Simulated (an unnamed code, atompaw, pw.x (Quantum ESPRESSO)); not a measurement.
Equation-of-state test of one PAW (atompaw) potential (H (Z = 1))

- Element: H
- Generator: atompaw 4.2.0.5
- Type: PAW
- Functional: PBE
- Relativity: scalar-relativistic
- Frozen core: none
- Valence charge: 1
- Reference configuration: 1s1
- Partial waves: 1s (bound): rc 1.45 bohr; 1s channel at 0.45 Ry: rc 1.45 bohr; 2p channel at -0.05 Ry: rc 1.45 bohr
- Local potential: bessel scheme, radius 1.25 bohr
- Core correction: none
- Augmentation charge: besselshape compensation charge, radius 1.10 bohr; PAW radius 1.45 bohr; waves and projectors: custom polynom2 7 10 vanderbiltortho

Atomic tests: cutoffs needed: 10 Ry and 15 Ry (the cutoffs (Ry, on a coarse ladder) from which the occupation-weighted sum of valence levels, in a spherical-Bessel basis at the reference potential, stays within 10 and 1 mRy of its value at 400 Ry); ghost test: no extra level below or beside the all-electron valence levels (s, p, d, f tested) (spherical-Bessel basis up to 400 Ry, 20 bohr box); lowest eigenvalue of the overlap operator: 0.98 (s channel).

Crystal test: bcc H in pw.x 7.5, no spin, 18³ k-points, Fermi–Dirac smearing 0.01 Ry, cutoffs 40/400 Ry. The reference is all-electron LAPW (unnamed code) with the same functional, mesh and smearing; V0 and B0 come from Birch–Murnaghan fits to the pressures at five volumes. Errors are pseudo minus all-electron; Δ is the rms difference of the E(V) curves that follow from these fits, minima aligned, over ±6 % about the mean V0. Mesh and smearing are coarse, so the numbers serve the comparison and aren't converged zero-temperature values; the lattice is a test structure that the element need not adopt.

```json
{"V (Å³/atom)": "2.881", "P all-electron (GPa)": "3.34", "P pseudo (GPa)": "4.34"}
{"V (Å³/atom)": "2.957", "P all-electron (GPa)": "0.38", "P pseudo (GPa)": "1.30"}
{"V (Å³/atom)": "3.033", "P all-electron (GPa)": "-2.27", "P pseudo (GPa)": "-1.43"}
{"V (Å³/atom)": "3.109", "P all-electron (GPa)": "-4.64", "P pseudo (GPa)": "-3.87"}
{"V (Å³/atom)": "3.185", "P all-electron (GPa)": "-6.78", "P pseudo (GPa)": "-6.06"}
```

All-electron: a0 = 1.811 Å (V0 = 2.97 Å³/atom), B0 = 107.8 GPa.

Pseudopotential: mean pressure error (GPa): +0.85; a0 (Å): 1.816; a0 error (%): +0.28; B0 error (%): +0.1; Δ (meV/atom): 0.6.

Problem. At the middle volume, how do free energy and pressure move when the wave cutoff is lowered (ecutrho held at 400 Ry)?

Solution.

```json
{"cutoff (Ry)": "18", "shift of F (meV/atom)": "+2.6", "shift of P (GPa)": "-0.84"}
{"cutoff (Ry)": "24", "shift of F (meV/atom)": "+0.1", "shift of P (GPa)": "-0.05"}
{"cutoff (Ry)": "32", "shift of F (meV/atom)": "+0.0", "shift of P (GPa)": "-0.00"}
```

Input at the middle volume:

```
&control
  calculation='scf', prefix='x', pseudo_dir='./', outdir='./tmp', tstress=.true., disk_io='none'
/
&system
  ibrav=0, nat=1, ntyp=1, ecutwfc=40, ecutrho=400, nbnd=7,
  occupations='smearing', smearing='fd', degauss=0.01
/
&electrons
  conv_thr=1e-09, mixing_beta=0.4, electron_maxstep=70
/
ATOMIC_SPECIES
H 1.0 H.UPF
CELL_PARAMETERS angstrom
  -0.91187954 0.91187954 0.91187954
  0.91187954 -0.91187954 0.91187954
  0.91187954 0.91187954 -0.91187954
ATOMIC_POSITIONS crystal
H 0.0000 0.0000 0.0000
K_POINTS automatic
18 18 18 0 0 0
```

```bash
pw.x < H.scf.in > H.scf.out
```

Lines of the output:

```
Message from routine setup:
     using ibrav=0 with symmetry is DISCOURAGED, use correct ibrav instead
     lattice parameter (alat)  =       2.9847  a.u.
     unit-cell volume          =      20.4677 (a.u.)^3
     number of electrons       =         1.00
     number of Kohn-Sham states=            7
     kinetic-energy cutoff     =      40.0000  Ry
     charge density cutoff     =     400.0000  Ry
     scf convergence threshold =      1.0E-09
     Exchange-correlation= SLA PW PBX PBC
     number of k points=   195  Fermi-Dirac smearing, width (Ry)=  0.0100
     iteration #  1     ecut=    40.00 Ry     beta= 0.40
     total energy              =      -1.07471128 Ry
     estimated scf accuracy    <       0.00000198 Ry
     iteration #  2     ecut=    40.00 Ry     beta= 0.40
     total energy              =      -1.07479735 Ry
     estimated scf accuracy    <       0.00000077 Ry
     iteration #  3     ecut=    40.00 Ry     beta= 0.40
     total energy              =      -1.07479766 Ry
     estimated scf accuracy    <          6.0E-09 Ry
     iteration #  4     ecut=    40.00 Ry     beta= 0.40
     total energy              =      -1.07479771 Ry
     estimated scf accuracy    <          2.9E-09 Ry
     iteration #  5     ecut=    40.00 Ry     beta= 0.40
     the Fermi energy is     3.5833 ev
!    total energy              =      -1.07479771 Ry
     estimated scf accuracy    <          5.4E-14 Ry
     smearing contrib. (-TS)   =      -0.00045031 Ry
     The total energy is F=E-TS. E is the sum of the following terms:
     one-electron contribution =       0.62752685 Ry
     hartree contribution      =       0.01987194 Ry
     xc contribution           =      -0.66565056 Ry
     ewald contribution        =      -1.05595055 Ry
     one-center paw contrib.   =      -0.00014507 Ry
     convergence has been achieved in   5 iterations
          total   stress  (Ry/bohr**3)                   (kbar)     P=      -14.25
     Message from routine punch:
     Nothing written, as per user request (disk_io='none')
```

The run at the middle volume (195 k-points, 5 iterations) took about 1.6 s on one core of a shared host (Intel(R) Xeon(R) 6975P-C, 192 threads, 378 GiB, load 11).
